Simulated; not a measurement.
**Strain and the gap of MgBr₂ (CdI2 type)**

MgBr₂, CdI2 type, relaxed with r2SCAN+rVV10 in a plane-wave code. Space group P-3m1 (No. 164), trigonal; a = 3.827 Å, c = 6.269 Å in the conventional setting, 26.51 Å³ an atom. Mg has 6 Br at 2.67 Å; Br has 3 Mg at 2.67 Å.

The axes x, y and z are those of this cell:
```
CELL_PARAMETERS angstrom
3.82742 0.00000 0.00000
-1.91371 3.31464 0.00000
0.00000 0.00000 6.26934
ATOMIC_POSITIONS crystal
Mg 0.00000 0.00000 0.00000
Br 0.33333 0.66667 0.23923
Br 0.66667 0.33333 0.76077
```

Unstrained: With PBE the gap is 4.363 eV and direct, at Γ. The r2SCAN gap is direct at Γ: 5.203 eV. With HSE06 the gap is 5.584 eV and direct, at Γ. Meshes: PBE 12×12×4, r2SCAN 12×12×4, HSE06 6×6×4. Strains are changes of length per length. After each strain the atoms were relaxed again with r2SCAN+rVV10 within the symmetry that the strain leaves, so tilts or polar shifts that break it weren't tested; points keep the names that they have in the unstrained zone. Calculated for a static, non-magnetic cell.

Changes of the least gap in eV (an overlap counts as a negative gap):
```json
{"strain": "epitaxial +5.11 % in the xy plane, free normal strain -3.39 %", "volume change (%)": "+6.7", "space group": "P-3m1", "PBE": "-0.690", "r2SCAN": "-0.738", "HSE06": "-0.726"}
{"strain": "uniaxial -2.15 % along z", "volume change (%)": "-2.1", "space group": "P-3m1", "PBE": "-0.082", "r2SCAN": "-0.079", "HSE06": "-0.084"}
{"strain": "biaxial +4.95 % in x and y, z held", "volume change (%)": "+10.1", "space group": "P-3m1", "PBE": "-0.543", "r2SCAN": "-0.590", "HSE06": "-0.573"}
```

Epitaxial +5.11 % in the xy plane, free normal strain -3.39 %. HSE06: the gap goes from 5.584 to 4.858 eV (-0.726 eV). Stress change with PBE, compression positive: xx -3.20, yy -3.20, zz -0.28 GPa.

Uniaxial -2.15 % along z, other directions held. HSE06: the gap goes from 5.584 to 5.500 eV (-0.084 eV). Stress change with PBE, compression positive: xx +0.24, yy +0.24, zz +0.63 GPa.

Biaxial +4.95 % in x and y, z held. HSE06: the gap goes from 5.584 to 5.011 eV (-0.573 eV). Stress change with PBE, compression positive: xx -3.26, yy -3.26, zz -0.84 GPa.

The runs are scalar-relativistic, without spin-orbit coupling.

The meshes of the hybrids are coarse, so their gaps aren't converged to the digits shown.

Wall time of the runs with 3 atoms in the input: PBE single point (4 runs), 1.6 to 4.2 s each; r2SCAN single point (4 runs), 3.8 to 9.4 s each; HSE06 single point (4 runs), 30 s to 2.2 min each. They ran on 2 to 4 threads of Arm Neoverse V1 (where recorded). Each time covers all that its run computed. Some hosts were shared, and the program was a development build.
